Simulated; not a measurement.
# YbSn3 (AuCu3 type): a single-point run

Wanted: a converged single-point run for YbSn3 (AuCu3 type), and a check of what comes out. The structure is shown as the input types it.

Program: an electronic-structure code. Level of theory: DFT PBE, scalar-relativistic, plane waves, PAW. These are calculated values, not measurements.

## (1) Starting point

The structure is cubic, space group Pm-3m (No. 221). The conventional cell has a = 3.746 Å, b = 3.746 Å, c = 3.746 Å, α = 90.00°, β = 90.00°, γ = 90.00°. Around Yb (site symmetry m-3m) lie 12 Sn at 2.65 Å. Around Sn (site symmetry 4/mmm) lie 4 Yb at 2.65 Å and 8 Sn at 2.65 Å.

As a file:

```
Yb Sn
1.0
     3.74640    0.00000    0.00000
     0.00000    3.74640    0.00000
     0.00000    0.00000    3.74640
Yb Sn
1 3
Direct
  0.00000 0.00000 0.00000
  0.00000 0.50000 0.50000
  0.50000 0.50000 0.00000
  0.50000 0.00000 0.50000
```

## (2) The calculation

Input file input.yaml:

```yaml
crystal:
  lattice:
    - [3.74639903, 0.0, 0.0]
    - [0.0, 3.74639903, 0.0]
    - [0.0, 0.0, 3.74639903]
  atoms:
    - { symbol: Yb, position: [0.0, 0.0, 0.0] }
    - { symbol: Sn, position: [0.0, 0.5, 0.5] }
    - { symbol: Sn, position: [0.5, 0.5, 0.0] }
    - { symbol: Sn, position: [0.5, 0.0, 0.5] }
basis:
  ecutwfc: 420
  ecutrho_ratio: 4
kpoints:
  mp_grid: { grid: [6, 6, 6] }
hamiltonian:
  xc: pbe
scf:
  occupations: { method: gaussian, width: 0.05 }
  max_iter: 75
output:
  forces: true
  stress: true
```

Run with:

```bash
dft run input.yaml --threads 4 --pin off --max-ram 6144MiB --backend cpu --events-out ev --progress --plain --runs-dir out
```

**Question.** How will this run end, and is anything wrong with its input?

This run ends as converged. It gives a pressure of 172 GPa, which is large; a structure far from rest gives such values too, whatever the setting.

All distances are much too short, so cores begin to overlap. The shortest distance in the input is 2.65 Å, between atoms 1 (Yb) and 2 (Sn).

Fix: use the intended lattice or bond lengths.

Time and hardware: of two timed runs behind this (inputs of 4 atoms), the shorter took 0.89 s of wall time and the longer 1.6 s, on 4 threads of Arm Neoverse V2. For example: PBE single point, 1.6 s. The hosts were shared, so the times are rough. The program was a development build.
